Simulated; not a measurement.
## W2N: from a guess to a relaxed structure

Computed with DFT PBE, scalar-relativistic, plane waves, PAW. Cutoff 420 eV, Gaussian smearing, Γ-centred meshes. Cell and atoms relax first on a coarse mesh and then on a finer one. In between, the cell is made exact in the group found at 0.06 Å. In metals the finer mesh still leaves noise of several meV/atom or more. The steps can't lower the symmetry of their start. No spin polarisation.

A trial structure of W2N was built thus: close-packed metal layers stacked AB, with sites between them filled layer by layer (P-3m1, No. 164) (elements of the layers in order: W W). Lengths were set from tabulated atomic sizes, so they are only a guess.

```cif
data_structure
_symmetry_space_group_name_H-M 'P-3m1'
_symmetry_Int_Tables_number 164
_cell_length_a 2.9963
_cell_length_b 2.9963
_cell_length_c 4.7341
_cell_angle_alpha 90.000
_cell_angle_beta 90.000
_cell_angle_gamma 120.000
_cell_volume 36.81
loop_
_atom_site_label
_atom_site_type_symbol
_atom_site_symmetry_multiplicity
_atom_site_Wyckoff_symbol
_atom_site_fract_x
_atom_site_fract_y
_atom_site_fract_z
_atom_site_occupancy
W1 W 2 d 0.33333 0.66667 0.76070 1
N1 N 1 b 0.00000 0.00000 0.50000 1
```

The zero of energy is the elements' standard structures at the same level (N₂ as a molecule); no fitted shifts are applied.

Task: Which structure results?

Result: The symmetry stays P-3m1 (No. 164). The end has the anti-cadmium iodide type. The volume per atom grows by 0.7 %, from 12.3 to 12.4 Å³. The shortest distance goes from 2.13 Å (W–N) to 2.18 Å (W–N). The ratio c/a of the conventional cell changes by a factor of 1.21. Conventional cell: a = 2.821 Å, c = 5.379 Å. W has 3 N at 2.18 Å, 9 W at 2.82–2.97 Å and 3 W at 3.32 Å; N is surrounded by 6 W at 2.18 Å.

```yaml
crystal:
  lattice:
    - [2.82073, 0.00000, 0.00000]
    - [-1.41036, 2.44282, 0.00000]
    - [0.00000, 0.00000, 5.37900]
  atoms:
    - { symbol: W, position: [0.33333, 0.66667, 0.76915] }
    - { symbol: W, position: [0.66667, 0.33333, 0.23085] }
    - { symbol: N, position: [0.00000, 0.00000, 0.50000] }
```

Task: Give its energy and gap.

Result: The formation energy is +0.10 eV/atom and the gap on the 18×18×10 mesh of the 3-atom cell is 0 eV (a metal).

The separate elements lie lower, so it is unstable against them.

The last run used Gaussian smearing of 0.10 eV. These runs have no spin–orbit coupling, which can matter for W. The cell is a metal run without spin; a magnetic state may lie lower. Symmetry constrained the relaxation, so the result can be a saddle point. In all, the 3 runs took 3.3 min on 1 thread of AMD EPYC (Zen 3), with other jobs on the host. Another cell of W2N relaxed alike, in R-3m, lies 173 meV/atom lower, so this cell isn't the stable form at this level.
